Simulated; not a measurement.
## YH₃O₃: 17O NMR of the central transition

Cell: a structure deposited in the COD, its atoms then relaxed with PBE in this cell.

Space group P6_3/m (No. 176); a = 6.2610, c = 3.5440 Å, γ = 120.00°.

```
site  Wyckoff  site symmetry       x       y       z
   Y       2c           -6..  0.3333  0.6667  0.2500
   H       6h            m..  0.2754  0.1351  0.2500
   O       6h            m..  0.3947  0.3103  0.2500
```

One atom of each set is listed.

The numbers come from a DFT calculation (r2SCAN, plane waves and PAW, scalar-relativistic, 500 eV cutoff, Γ-centred 5×5×7 k-points, Fermi–Dirac smearing 0.02 eV).

17O has I = 5/2 and Q = -25.58 mb (Pyykkö 2018); at 18.8 T its Larmor frequency is ν₀ = 108.6 MHz. Only the quadrupole interaction is simulated: positions count from each site's isotropic chemical shift, and J coupling is left out, as are shift anisotropy and dipolar coupling, which fast spinning averages.

(1) Simulate the second-order pattern (fast magic-angle spinning, Gaussian broadening 0.3 kHz) of site O (1 H at 0.97 Å; also 3 Y at 2.41–2.45 Å).

Results:

(1) The calculation gives C_Q = -7.94 MHz and η = 0.05, so ν_Q = 1.19 MHz and the centre of gravity lies at -32.1 ppm (-3.49 kHz).

offset (kHz), height and a bar:
```
   -9.071          0 
   -8.800          1 
   -8.529          5 #
   -8.258          5 ##
   -7.987          5 ##
   -7.716          6 ##
   -7.445          6 ##
   -7.174          6 ##
   -6.903          6 ##
   -6.632          6 ##
   -6.361          7 ##
   -6.090          7 ##
   -5.819         10 ###
   -5.548         49 ###############
   -5.277         83 #########################
   -5.006         59 ##################
   -4.735         48 ##############
   -4.464         43 #############
   -4.193         40 ############
   -3.922         39 ############
   -3.651         39 ############
   -3.380         39 ############
   -3.108         39 ############
   -2.837         41 ############
   -2.566         43 #############
   -2.295         47 ##############
   -2.024         53 ################
   -1.753         67 ####################
   -1.482        100 ##############################
   -1.211         79 ########################
   -0.940         10 ###
   -0.669          0
```

At O V_zz points along its bond to H (within 4°).

The largest force is 0.4 eV/Å, so the atoms aren't at the calculated equilibrium and relaxing them would move these values. The entry's hydrogen positions were far off; the other atoms hardly move on relaxation.

Time and hardware: the run behind this (14 atoms in its input) took 13 s of wall time on one thread of Intel Xeon Platinum 8488C (Sapphire Rapids). The command was `dft run input.yaml --threads 1 --pin off --max-ram 2560MiB --backend cpu --events-out ev --progress --plain --runs-dir out`. The host was shared, so the time is rough. The program was a development build.
